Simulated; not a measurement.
Structures of Sc3Ag: which is lowest?

Plane-wave DFT with scalar-relativistic PAW potentials, cutoff 420 eV, Γ-centred meshes chosen by cell and gap, Gaussian smearing with energies taken to zero width. Every cell was relaxed (cell and atoms) in a run of its own, within the symmetry of its start. Functional: PBE.

Relaxed structures (starts from databases or built by putting these elements on another compound's sites):
A. Pm-3m, 4 atoms in the computed cell, a = 4.449 Å; sites (symmetry × multiplicity) Sc 4/mm.m × 3, Ag m-3m × 1; start: built
B. P6_3/mmc, 8 atoms in the computed cell, a = 4.890 Å, c = 8.901 Å; sites (symmetry × multiplicity) Sc -6m2 × 2 + 3m. × 4, Ag -6m2 × 2; start: built

**Question.** Rank them by energy. Could pressure change the order?

**Answer.**
| structure | group | E − E(lowest) (meV/atom) | V (Å³/atom) | gap on mesh (eV) |
| --- | --- | --- | --- | --- |
| A | Pm-3m | 0.0 | 22.02 | 0.00 |
| B | P6_3/mmc | 45 | 23.04 | 0.00 |

A is lowest, 45 meV/atom under B. The lowest is also the densest of these, so pressure wouldn't bring one of the others in at first order. Other structures may lie lower than all of these, and vibrations aren't counted.

Timing: of two timed runs behind this (PBE cell relaxation; inputs of 4 to 8 atoms), the shorter took 29 s of wall time and the longer 4.9 min, on one thread of Arm Neoverse V2 or Intel Xeon Platinum 8259CL (Skylake/Cascade Lake). The hosts were shared, so the times are rough. The program was a development build.
